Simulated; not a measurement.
Bulk modulus against equilibrium volume per atom in crystals of space group P4/mmm

All results are calculated. Energy against volume at fixed shape and fractional coordinates by the named method, from the given cell, third-order Birch-Murnaghan fit where the minimum lies in the range, no spin or spin-orbit, a sheet repeats along a, b.

Settings of every row: method r2SCAN; periodic directions 3; potentials PAW; wave cutoff 500 eV.

Limits: cells from prototypes or lists of computed structures, which needn't be the stable phases (all rows); cells and atoms come from relaxations with r2SCAN.

Each row is one crystal in space group P4/mmm (No. 123) with 4 atoms in the cell and the same ratio of atoms; x is the equilibrium volume per atom, y the bulk modulus.

```csv
row,formula,k mesh,smearing width (eV),equilibrium volume per atom (Å³),bulk modulus (GPa)
1,Ge2TeS,6x6x4,0.02,23.439,57.7
2,GePbS2,6x6x4,0.02,23.502,60.9
3,LaAgS2,6x6x4,0.02,23.903,69.1
4,GePbSe2,6x6x4,0.02,26.144,54.5
5,Ca2TeS,6x6x4,0,28.055,47.5
6,Sn2TeS,6x6x4,0.02,28.708,48.1
7,Ca2TeSe,6x6x4,0,29.435,44.8
8,Sn2TeSe,6x6x4,0.02,29.868,47.0
9,Sr2TeS,6x6x4,0,32.952,?
10,Ba2TeS,4x4x4,0,38.986,35.6
```

Question: what bulk modulus should Sr2TeS (row 9) have?

Worked estimate. Within a structure type the bulk modulus often falls roughly as a power of the volume, so take logarithms of both. The shown rows have ln x = 3.154, 3.157, 3.174, 3.264, 3.334, 3.357, 3.382, 3.397, 3.663 and ln y = 4.055, 4.109, 4.236, 3.998, 3.861, 3.873, 3.802, 3.850, 3.572. The means are 3.32 and 3.928; the sums about them are S_xx = 0.2076 and S_xy = -0.2384, so the exponent is -1.15, and the standard deviation about the line is 6.9 %. Row 9 has ln x = 3.495, so ln y = 3.928 − 1.15 × (3.495 − 3.32) = 3.727 and y = 41.6 GPa.

The calculation gave 41.1 GPa. The line lies 0.5 GPa too high, within two standard deviations. The line sums up these rows, a set chosen because a line describes it; it is no law, within this structure type or beyond it.

Time and hardware: 50 timed runs behind this (r2SCAN single point; inputs of 4 atoms) took 5.3 to 14 s of wall time each (median 8.1 s), on 2 threads of various Arm Neoverse processors. Launch command: `dft run input.yaml --threads 2 --pin off --max-ram 2764MiB --backend cpu --events-out ev --progress --plain --runs-dir out`. The hosts were shared, so the times are rough. The program was a development build.
